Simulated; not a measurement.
All numbers below come from an electronic-structure code, DFT PBE, scalar-relativistic, plane waves, PAW. All cells share a 420 eV cutoff and Γ-centred k meshes spaced at most about 0.3 Å⁻¹ (about 0.25 or finer for metals, 2π included). No spin polarisation.

Each guess is relaxed in cell and atoms at zero pressure, on a coarse mesh first where it starts far from rest and then on a converged one. The steps can't lower the symmetry of the start, but it can rise. Energies are static (0 K, no zero-point motion).

Two unrelaxed guesses for GaSb2Te2:

A.

```yaml
crystal:
  lattice:
    - [4.95609, 0.00000, 0.00000]
    - [-2.47805, 4.29210, 0.00000]
    - [0.00000, 0.00000, 7.21067]
  atoms:
    - { symbol: Ga, position: [0.00000, 0.00000, 0.50000] }
    - { symbol: Sb, position: [0.00000, 0.00000, 0.17254] }
    - { symbol: Sb, position: [0.00000, 0.00000, 0.82746] }
    - { symbol: Te, position: [0.33333, 0.66667, 0.50000] }
    - { symbol: Te, position: [0.66667, 0.33333, 0.50000] }
```

B.

```yaml
crystal:
  lattice:
    - [5.03270, 0.00000, 0.00000]
    - [-2.51635, 4.35844, 0.00000]
    - [0.00000, 0.00000, 7.28517]
  atoms:
    - { symbol: Ga, position: [0.00000, 0.00000, 0.50000] }
    - { symbol: Sb, position: [0.33333, 0.66667, 0.00000] }
    - { symbol: Sb, position: [0.66667, 0.33333, 0.00000] }
    - { symbol: Te, position: [0.33333, 0.66667, 0.50000] }
    - { symbol: Te, position: [0.66667, 0.33333, 0.50000] }
```

**Question.** Where do they end, and which end is lower?

**Answer.** B ends lower, by 289 meV/atom. A: P6/mmm at 30.7 Å³/atom → P6/mmm at 43.0 Å³/atom; B: P6/mmm at 32.0 Å³/atom → P6/mmm at 33.9 Å³/atom. Counting Sb or Te atoms around Ga (for each partner element, those within 1.25 times its shortest distance or 1.15 times the sum of covalent radii, where it is the nearest in units of that sum or under 1.3; the shortest distance is added where it exceeds 1.18 times the sum of covalent radii), the end of A has Ga 8 and the end of B has Ga 6 from 3.3 Å. The end of A holds Sb–Sb pairs (shortest 2.52 Å); in the end of B the shortest Sb–Sb distance is 3.26 Å, near bonding range too. End of A. Conventional cell: a = 5.396 Å, c = 8.516 Å. Around Ga lie 2 Sb at 3.00 Å and 6 Te at 3.12 Å; Sb has 1 Sb at 2.52 Å and 1 Ga at 3.00 Å; Te has 3 Te at 3.12 Å and 3 Ga at 3.12 Å. End of B. Conventional cell: a = 5.640 Å, c = 6.151 Å. Ga is surrounded by 6 Te at 3.26 Å; Sb has 2 Te at 3.08 Å and 3 Sb at 3.26 Å; Te has 2 Sb at 3.08 Å, 3 Ga at 3.26 Å and 3 Te at 3.26 Å.

Ends held by symmetry can be saddle points. Neither end is the lowest form computed: that has space group Pn-3m (No. 224) and lies 17 meV/atom below the better end. Even the lowest of the cells shown lies +0.22 eV/atom against the elements. Spin–orbit coupling, which can matter for Sb and Te, is left out. In P6/mmm at 33.9 Å³/atom, P6/mmm at 43.0 Å³/atom an odd number of electrons in the primitive cell allows no gap without spin; a larger cell or a magnetic state could open one. Some structure types and database cells were kept out of the candidates from the start, so a known form may be missing.
